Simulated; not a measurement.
Method: DFT PBE, scalar-relativistic, plane waves, PAW. Settings: cutoff 420 eV, Γ-centred meshes spaced at most about 0.3 Å⁻¹, and about 0.25 Å⁻¹ or finer for metals (2π included), Gaussian smearing. No spin polarisation.

Each guess is relaxed in cell and atoms at zero pressure, on a coarse mesh first where it starts far from rest and then on a converged one. The steps can't lower the symmetry of the start, but it can rise. Energies are static (0 K, no zero-point motion).

Two unrelaxed guesses for LaF4:

Guess 1.

```xyz
5
Lattice="4.1200 0.0000 0.0000 -2.0600 3.5680 0.0000 0.0000 0.0000 5.1013" Properties=species:S:1:pos:R:3 pbc="T T T"
La    0.0000    0.0000    0.0000
F     0.0000    2.3787    3.8131
F     0.0000    2.3787    1.2882
F     2.0600    1.1893    1.2882
F     2.0600    1.1893    3.8131
```

Guess 2.

```xyz
5
Lattice="0.0000 3.5741 3.9556 3.3593 0.0000 3.9556 3.3593 3.5741 0.0000" Properties=species:S:1:pos:R:3 pbc="T T T"
La    3.3593    3.5741    3.9556
F     1.6797    0.0000    1.9778
F     1.6797    3.5741    1.9778
F     3.3593    3.5741    6.2337
F     3.3593    3.5741    1.6775
```

Question: Where do they end, and which end is lower?

Answer: Guess 2 ends lower, by 74 meV/atom. Guess 1: P6/mmm at 15.0 Å³/atom → P6/mmm at 18.6 Å³/atom; Guess 2: Fmmm at 19.0 Å³/atom → Fmmm at 15.2 Å³/atom. Counting F atoms around La (those within 1.25 times the shortest such distance or 1.15 times the sum of covalent radii), the end of guess 1 has La 12 and the end of guess 2 has La 6. End of guess 1. Conventional cell: a = 4.044 Å, c = 6.571 Å. La is surrounded by 12 F at 2.62 Å; around F lie 4 F at 2.33–2.38 Å and 3 La at 2.62 Å. End of guess 2. Conventional cell: a = 4.237 Å, b = 7.141 Å, c = 10.029 Å. La is surrounded by 6 F at 2.40–2.42 Å; F on a site of symmetry 2/m is surrounded by 2 F at 2.12 Å and 2 F at 2.58 Å (long contacts); F on a site of symmetry m2m has 5 F at 2.34–2.58 Å and 3 La at 2.40–2.42 Å.

Ends held by symmetry can be saddle points. Neither end is the lowest form computed: that has space group Im-3m (No. 229) and lies 170 meV/atom below the better end. Weakly bound directions are ill-defined at this level, which has no dispersion term (P6/mmm), and this can change margins and order among such cells. In Fmmm, P6/mmm an odd number of electrons in the primitive cell allows no gap without spin; a larger cell or a magnetic state could open one. A magnetic state wasn't ruled out in cells without spin, among them Fmmm, P6/mmm. Some types were kept out of the candidates beforehand, so the set may lack a known form.
